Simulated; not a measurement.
Method: DFT PBE, scalar-relativistic, plane waves, PAW. All cells share a 420 eV cutoff and Γ-centred k meshes spaced at most about 0.3 Å⁻¹ (about 0.25 or finer for metals, 2π included). No spin polarisation.

Temperature and zero-point effects are left out.

Two relaxed structures of Ta2Si3:

A.

```xyz
5
Lattice="4.5492 -1.8097 0.0000 4.5492 1.8097 0.0000 -1.6396 0.0000 4.9026" Properties=species:S:1:pos:R:3 pbc="T T T"
Ta    3.1019    0.0000    1.0119
Ta    4.3569    0.0000    3.8907
Si    0.0000    0.0000    0.0000
Si    1.7433    0.0000    3.2546
Si    5.7155    0.0000    1.6479
```

B.

```xyz
5
Lattice="4.4778 0.0000 0.0000 -2.2389 3.8779 0.0000 0.0000 0.0000 5.1979" Properties=species:S:1:pos:R:3 pbc="T T T"
Ta    0.0000    2.5853    0.5828
Ta    2.2389    1.2926    4.6151
Si    0.0000    0.0000    0.0000
Si    0.0000    2.5853    3.1785
Si    2.2389    1.2926    2.0194
```

**Question.** Which would you expect to be lower, and how large is the difference?

**Answer.** A is lower, by 242 meV/atom. A has space group C2/m (No. 12), 16.1 Å³/atom and no gap on its mesh; B has space group P-3m1 (No. 164), 18.1 Å³/atom and no gap. Counting Si atoms around Ta (those within 1.25 times the shortest such distance or 1.15 times the sum of covalent radii; a plus sign parts nearer from farther groups), A has Ta 7 and B has Ta 5+3. A holds Si–Si chains (shortest 2.49 Å); in B the shortest Si–Si distance is 2.83 Å, near bonding range too. The denser one is the lower, and pressure would at first widen the difference. Origin: A, invented, then shaken at random and relaxed again; B, invented. Shaken at random and relaxed again, B falls into A, 242 meV/atom lower, so it is a saddle point or a shallow minimum.

Spin–orbit coupling, which can matter for Ta, is left out. Cells without such a test can be saddle points.

The preference for A probably comes from better Ta–Si bonding combined with closer packing. The total coordination count doesn't explain it, since B has more Si neighbours around Ta once the farther group is included. What sets A apart is that all seven of its contacts fall in one near shell, where Ta 5d–Si 3p overlap is effective, while three of B's eight are stretched. The Si chains probably add some stabilisation, but at 2.49 Å their links are longer than the bonds in elemental silicon and are better seen as weakened covalent contacts within a metallic silicide than as full single bonds. B's coordinates also show a buckled Ta layer with metal–metal contacts about as short as in bcc tantalum, which evidently doesn't make up for the poorer Ta–Si bonding. The ordering does not establish Ta2Si3 as a stable compound: that would require comparison with the known disilicide and the metal-richer tantalum silicides, into which this composition could separate.
